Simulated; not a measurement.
## NaPH₂O₄ — O-17 NMR of the central transition

Cell: a refined structure from the COD whose atoms were relaxed with PBE, the cell held.

Space group P-1 (No. 2); a = 6.3200, b = 6.6520, c = 9.5790 Å, α = 93.28°, β = 103.40°, γ = 106.98°.

```csv
site,Wyckoff,site symmetry,x,y,z
Na1,2i,1,0.4255,0.8300,0.1289
Na3,2i,1,0.2400,0.5569,0.4077
H5,2i,1,0.7085,0.3406,0.2725
H7,2i,1,0.8270,0.1910,0.3459
H9,2i,1,0.7085,0.7898,0.4238
H11,2i,1,0.3262,0.1279,0.4318
P13,2i,1,0.2491,0.2751,0.0883
P15,2i,1,0.9871,0.9042,0.2140
O17,2i,1,0.0376,0.1206,0.1407
O19,2i,1,0.4305,0.1720,0.0840
O21,2i,1,0.3130,0.4895,0.1716
O23,2i,1,0.7963,0.9089,0.2821
O25,2i,1,0.2047,0.8787,0.3026
O27,2i,1,0.8914,0.7168,0.0766
O29,2i,1,0.8249,0.3384,0.3593
O31,2i,1,0.3554,0.2604,0.4950
```

One atom of each set is listed.

Method: Kohn–Sham DFT, r2SCAN, plane waves and PAW, scalar-relativistic, 500 eV cutoff, Γ-centred 4×4×3 k-points, Fermi–Dirac smearing 0.02 eV.

O-17 has I = 5/2 and Q = -25.58 mb (Pyykkö 2018); at 16.4 T its Larmor frequency is ν₀ = 94.7 MHz. Only the quadrupole interaction is simulated: positions count from each site's isotropic chemical shift, and J coupling is left out, as are shift anisotropy and dipolar coupling, which fast spinning averages.

Question: Give C_Q, η, the quadrupolar product P_Q = |C_Q|(1 + η²/3)^½, the second-order isotropic shift and the breadth of the pattern (fast magic-angle spinning) for each O site.

Answer: 

```tsv
site	first shell	C_Q (MHz)	η	P_Q (MHz)	δ_QIS (ppm)	breadth (kHz)
O17	2 P at 1.62–1.63 Å, angle 137°	-8.57	0.30	8.70	-50.6	11.0
O19	1 P at 1.50 Å; also 2 Na at 2.33–2.42 Å	-5.10	0.10	5.10	-17.4	3.64
O21	1 P at 1.49 Å, 2 Na at 2.26–2.45 Å	-5.14	0.23	5.18	-18.0	3.86
O23	1 P at 1.51 Å; also 2 H at 1.73–1.88 Å, 1 Na at 2.35 Å	-5.32	0.08	5.33	-19.0	3.95
O25	1 P at 1.50 Å; also 1 H at 1.86 Å, 2 Na at 2.46–2.47 Å	-5.09	0.12	5.10	-17.4	3.66
O27	2 P at 1.63–1.64 Å, angle 128°; also 1 Na at 3.15 Å	-8.15	0.49	8.47	-48.0	10.6
O29	2 H at 0.98–0.99 Å, angle 102°; also 2 Na at 2.46–2.52 Å	9.11	0.77	9.96	-66.4	14.3
O31	2 H at 0.98–0.99 Å, angle 103°; also 2 Na at 2.42 Å	8.23	0.83	9.13	-55.8	11.9
```

δ_QIS = −(ν_Q²/30ν₀²)[I(I+1) − 3/4](1 + η²/3) × 10⁶ ppm with ν_Q = 3|C_Q|/[2I(2I−1)]; it falls as 1/B₀² in ppm, and the breadth as 1/B₀ in kHz.

The broadest static pattern spans 47 kHz. The table holds for spinning faster than that; slower spinning leaves sidebands.

At O19, O23 and O25 V_zz points along its bond to P (within 3°) in each case. At O17 and O27 V_zz runs parallel to the line that joins its two neighbours (within 1°) in each case. At O21 V_zz points along its shortest bond, to P (within 2°).

The largest force is 0.8 eV/Å, so the atoms aren't at the calculated equilibrium and relaxing them would move these values. The entry's hydrogen positions were far off; the other atoms hardly move on relaxation.

Cost: the run behind this (32 atoms in its input) took 1.7 min of wall time on one thread of Intel Xeon 6975P-C (Granite Rapids). Launch command: `dft run input.yaml --threads 1 --pin off --max-ram 3072MiB --backend cpu --events-out ev --progress --plain --runs-dir out`. The host was shared, and the program was a development build.
